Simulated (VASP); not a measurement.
# AlP (P6_3mc) in VASP: a series of runs, part 2 of 2

VASP 6.6.1.

### Step 4. Single point, r2SCAN

File POSCAR:

```
AlP
1.0
    3.8665674782      0.0000000000      0.0000000000
   -1.9332837391      3.3485456615      0.0000000000
    0.0000000000      0.0000000000      6.3521130705
Al P
2 2
Direct
    0.3333333333      0.6666666667      0.0001639888
    0.6666666667      0.3333333333      0.5001639888
    0.3333333333      0.6666666667      0.3748360112
    0.6666666667      0.3333333333      0.8748360112
```

File INCAR.step1:

```
PREC = Accurate
ENCUT = 520
ISMEAR = 0
SIGMA = 0.01
LREAL = F
LASPH = T
NELM = 100
NBANDS = 16
GGA = PE
ALGO = Normal
EDIFF = 1E-4
LWAVE = T
LCHARG = F
```

File INCAR.step2:

```
PREC = Accurate
ENCUT = 520
EDIFF = 1E-6
ISMEAR = 0
SIGMA = 0.01
LREAL = F
LASPH = T
NELM = 100
ALGO = Normal
ISIF = 2
LWAVE = F
LCHARG = F
METAGGA = R2SCAN
LMIXTAU = T
NBANDS = 16
ISTART = 1
```

File KPOINTS:

```
Automatic mesh
0
Gamma
  6 6 4
```

Potentials or basis: VASP PAW PBE potentials, release 64 (Al, P).

Launch:

```sh
$ cat potpaw_PBE.64/Al/POTCAR potpaw_PBE.64/P/POTCAR > POTCAR
$ cp INCAR.step1 INCAR
$ mpirun -np 1 vasp_std > vasp.out
$ cp INCAR.step2 INCAR
$ mpirun -np 1 vasp_std > vasp.out
```

OUTCAR:

```text
PREC = Accurate
   ENCUT = 520
   EDIFF = 1E-6
   ISMEAR = 0
   LREAL = F
   LASPH = T
   NELM = 100
   ISIF = 2
   METAGGA = R2SCAN
   ISTART = 1

 ion  position               nearest neighbor table
   1  0.333  0.667  0.000-   4 2.37   4 2.37   4 2.37   3 2.38
   2  0.667  0.333  0.500-   3 2.37   3 2.37   3 2.37   4 2.38
   3  0.333  0.667  0.375-   2 2.37   2 2.37   2 2.37   1 2.38
   4  0.667  0.333  0.875-   1 2.37   1 2.37   1 2.37   2 2.38

  LATTYP: Found a hexagonal cell.
 ALAT       =     3.8665674782
 C/A-ratio  =     1.6428300052

  Lattice vectors:

 A1 = (   3.8665674782,   0.0000000000,   0.0000000000)
 A2 = (  -1.9332837391,   3.3485456615,   0.0000000000)
 A3 = (   0.0000000000,   0.0000000000,   6.3521130705)

Analysis of symmetry for initial positions (statically):
=====================================================================
 Subroutine PRICEL returns:
 Original cell was already a primitive cell.

 Routine SETGRP: Setting up the symmetry group for a
 hexagonal supercell.

 Subroutine GETGRP returns: Found 12 space group operations
 (whereof  6 operations were pure point group operations)
 out of a pool of 24 trial point group operations.

The static configuration has the point symmetry C_3v.
 The point group associated with its full space group is C_6v.

Analysis of symmetry for dynamics (positions and initial velocities):
=====================================================================
 Subroutine PRICEL returns:
 Original cell was already a primitive cell.

 Routine SETGRP: Setting up the symmetry group for a
 hexagonal supercell.

 Subroutine GETGRP returns: Found 12 space group operations
 (whereof  6 operations were pure point group operations)
 out of a pool of 24 trial point group operations.

The dynamic configuration has the point symmetry C_3v.
 The point group associated with its full space group is C_6v.

 Subroutine INISYM returns: Found 12 space group operations
 (whereof  6 operations are pure point group operations),
 and found     1 'primitive' translations

----------------------------------------------------------------------------------------

                                     Primitive cell

  volume of cell :      82.2432

  direct lattice vectors                    reciprocal lattice vectors
     3.866567478  0.000000000  0.000000000     0.258627324  0.149318555  0.000000000
    -1.933283739  3.348545662  0.000000000     0.000000000  0.298637110  0.000000000
     0.000000000  0.000000000  6.352113070     0.000000000  0.000000000  0.157427928

  length of vectors
     3.866567478  3.866567478  6.352113070     0.298637110  0.298637110  0.157427928

  position of ions in fractional coordinates (direct lattice)
     0.333333333  0.666666667  0.000163989
     0.666666667  0.333333333  0.500163989
     0.333333333  0.666666667  0.374836011
     0.666666667  0.333333333  0.874836011

  ion indices of the primitive-cell ions
   primitive index   ion index
                 1           1
                 2           2
                 3           3
                 4           4
[... 24 lines left out ...]

 Found     21 irreducible k-points:

 Following reciprocal coordinates:
            Coordinates               Weight
  0.000000  0.000000  0.000000      1.000000
  0.166667  0.000000  0.000000      6.000000
  0.333333  0.000000  0.000000      6.000000
  0.500000  0.000000  0.000000      3.000000
  0.166667  0.166667  0.000000      6.000000
  0.333333  0.166667  0.000000     12.000000
[... 13 lines left out ...]
  0.333333  0.166667  0.500000     12.000000
  0.333333  0.333333  0.500000      2.000000
   k-points           NKPTS =     21   k-points in BZ     NKDIM =     21   number of bands    NBANDS=     16
   number of dos      NEDOS =    301   number of ions     NIONS =      4
   total plane-waves  NPLWV =  43200
   dimension x,y,z NGX =    30 NGY =   30 NGZ =   48
   dimension x,y,z NGXF=    60 NGYF=   60 NGZF=   96
   ions per type =               2   2
   NGX,Y,Z   is equivalent  to a cutoff of  12.90, 12.90, 12.56 a.u.
   NGXF,Y,Z  is equivalent  to a cutoff of  25.80, 25.80, 25.12 a.u.
 SYSTEM =  unknown system
   PREC   = accura    normal or accurate (medium, high low for compatibility)
   ISTART =      1    job   : 0-new  1-cont  2-samecut
   ICHARG =      0    charge: 1-file 2-atom 10-const
   ISPIN  =      1    spin polarized calculation?
   LNONCOLLINEAR =      F non collinear calculations
   LSORBIT =      F    spin-orbit coupling
   LASPH  =      T    aspherical Exc in radial PAW
   ENCUT  =  520.0 eV  38.22 Ry    6.18 a.u.   7.19  7.19 11.81*2*pi/ulx,y,z
   NELM   =    100;   NELMIN=  2; NELMDL=  0     # of ELM steps
   EDIFF  = 0.1E-05   stopping-criterion for ELM
   LREAL  =      F    real-space projection
   EDIFFG = 0.1E-04   stopping-criterion for IOM
   NSW    =      0    number of steps for IOM
   IBRION =     -1    ionic relax: 0-MD 1-quasi-New 2-CG
   NFREE  =      0    steps in history (QN), initial steepest desc. (CG)
   ISIF   =      2    stress and relaxation
   ISYM   =      2    0-nonsym 1-usesym 2-fastsym
   POTIM  = 0.5000    time-step for ionic-motion
   TEBEG  =    0.0;   TEEND  =   0.0 temperature during run
   PSTRESS=    0.0 pullay stress
   NELECT =      16.0000    total number of electrons
   NUPDOWN=      -1.0000    fix difference up-down
   EMIN   =  10.00;   EMAX   =-10.00  energy-range for DOS
   EFERMI =   0.00;   METHOD = LEGACY
   ISMEAR =     0;   SIGMA  =   0.01  broadening in eV -4-tet -1-fermi 0-gaus
   EFERMI_NEDOS =   21; number of points for ismear=-14 and -15
   IALGO  =     38    algorithm
   IMIX   =      4    mixing-type and parameters
     AMIX     =   0.40;   BMIX     =  1.00
     AMIX_MAG =   1.60;   BMIX_MAG =  1.00
  volume/ion in A,a.u.               =      20.56       138.75
  Fermi-wavevector in a.u.,A,eV,Ry     =   0.948596  1.792587 12.243001  0.899835
  Thomas-Fermi vector in A             =   2.076800
   LORBIT       =      0    0 simple, 1 ext, 2 COOP (PROOUT), +10 PAW based schemes
   METAGGA = R2SCAN    functional components
   LHFCALC =     F    Hartree Fock is set to
   AEXX    =    0.0000 exact exchange contribution
   IVDW    =     0    specifies the selected vdW correction
   LEPSILON=     F    determine dielectric tensor
   LRPA    =     F    only Hartree local field effects (RPA)
 non-spin polarized calculation
 Gauss-broadening in eV      SIGMA  =   0.01
  energy-cutoff  :      520.00
  volume of cell :       82.24
 maximum number of plane-waves:      2235
 NGX is ok and might be reduce to    30
   NGX = 15   NGY = 15   NGZ = 23

 number of electron      15.9999998 magnetization

 Free energy of the ion-electron system (eV)
  ---------------------------------------------------
  ext. energy  EPLUGINS =         0.00000000
  ---------------------------------------------------
  free energy    TOTEN  =       -34.39211708 eV

  energy without entropy =      -34.39211708  energy(sigma->0) =      -34.39211708

 E-fermi :   4.5127     XC(G=0):  -9.5823

 val. band max:        4.4232640247   @ k =   0.0000   0.0000   0.0000
 cond. band min:       6.7267283225   @ k =   0.5000   0.0000   0.0000
 fundamental gap:      2.3034642978
 Fermi energy:         4.5126799878

 k-point     1 :       0.0000    0.0000    0.0000
  band No.  band energies     occupation
      1      -7.6254      2.00000
      2      -5.9051      2.00000
      3      -1.3289      2.00000
      4       3.4624      2.00000
      5       3.4624      2.00000
      6       4.2963      2.00000
[... 376 lines left out ...]
      3      -0.9335      2.00000
      4      -0.9335      2.00000
      5       0.8898      2.00000
      6       0.8898      2.00000
[... 8 lines left out ...]
     15      12.3804      0.00000
     16      12.3804      0.00000

------------------------ aborting loop because EDIFF is reached ----------------------------------------

  FORCE on cell =-STRESS in cart. coord.  units (eV):
  Direction    XX          YY          ZZ          XY          YZ          ZX
  --------------------------------------------------------------------------------------
  -------------------------------------------------------------------------------------
  Total       -0.1347216     -0.1347216     -0.1627325      0.0000000      0.0000000     -0.0000000
  in kB       -2.6245072     -2.6245072     -3.1701861      0.0000000      0.0000000     -0.0000000
  external PRESSURE =      -2.8064001 kB  Pullay stress =       0.0000000 kB

 VOLUME and BASIS-vectors are now :
 -----------------------------------------------------------------------------
  energy-cutoff  :      520.00
  volume of cell :       82.24
      direct lattice vectors                 reciprocal lattice vectors
     3.866567478  0.000000000  0.000000000     0.258627324  0.149318555  0.000000000
    -1.933283739  3.348545662  0.000000000     0.000000000  0.298637110  0.000000000
     0.000000000  0.000000000  6.352113070     0.000000000  0.000000000  0.157427928

 POSITION                                       TOTAL-FORCE (eV/Angst)
 -----------------------------------------------------------------------------------
     -0.00000      2.23236      0.00104        -0.000000     -0.000000     -0.003089
      1.93328      1.11618      3.17710        -0.000000      0.000000     -0.003089
     -0.00000      2.23236      2.38100         0.000000      0.000000      0.003089
      1.93328      1.11618      5.55706         0.000000      0.000000      0.003089
 -----------------------------------------------------------------------------------
    total drift:                                0.000000      0.000000     -0.005479

  FREE ENERGIE OF THE ION-ELECTRON SYSTEM (eV)
  ---------------------------------------------------
  free  energy   TOTEN  =       -34.3921170838 eV

  energy  without entropy=      -34.3921170838  energy(sigma->0) =      -34.39211708
```

Wall time 58 s (1 thread of AMD EPYC 9R45 (Zen 5), shared host); peak memory 0.18 GiB.

Results:

* Free energy: -34.3921 eV
* Pressure: -0.3 GPa
* Largest force: 0.003 eV/Å
* Band gap on the k mesh: 2.30 eV, indirect (least direct gap 2.92 eV)

Forces in eV/Å, atoms in the order of the input:
```
Al   0.000  0.000 -0.003
Al   0.000  0.000 -0.003
P    0.000  0.000  0.003
P    0.000  0.000  0.003
```

Levels at points of the mesh, in eV from the valence-band top:
```tsv
k point	band 6	band 7	band 8	band 9	band 10	band 11
(0.00, 0.00, 0.00)	-0.13	0.00	0.00	2.92	3.91	4.64
(0.50, 0.00, 0.00)	-2.26	-2.07	-0.88	2.30	3.76	4.43
(0.00, 0.00, 0.50)	-0.53	-0.53	-0.53	3.75	3.75	5.16
(0.50, 0.00, 0.50)	-1.70	-1.68	-1.68	2.70	2.70	3.68
```

Caveat: the PAW data sets were made with another functional, which shifts forces and pressure a little. A k mesh can miss the band edges.
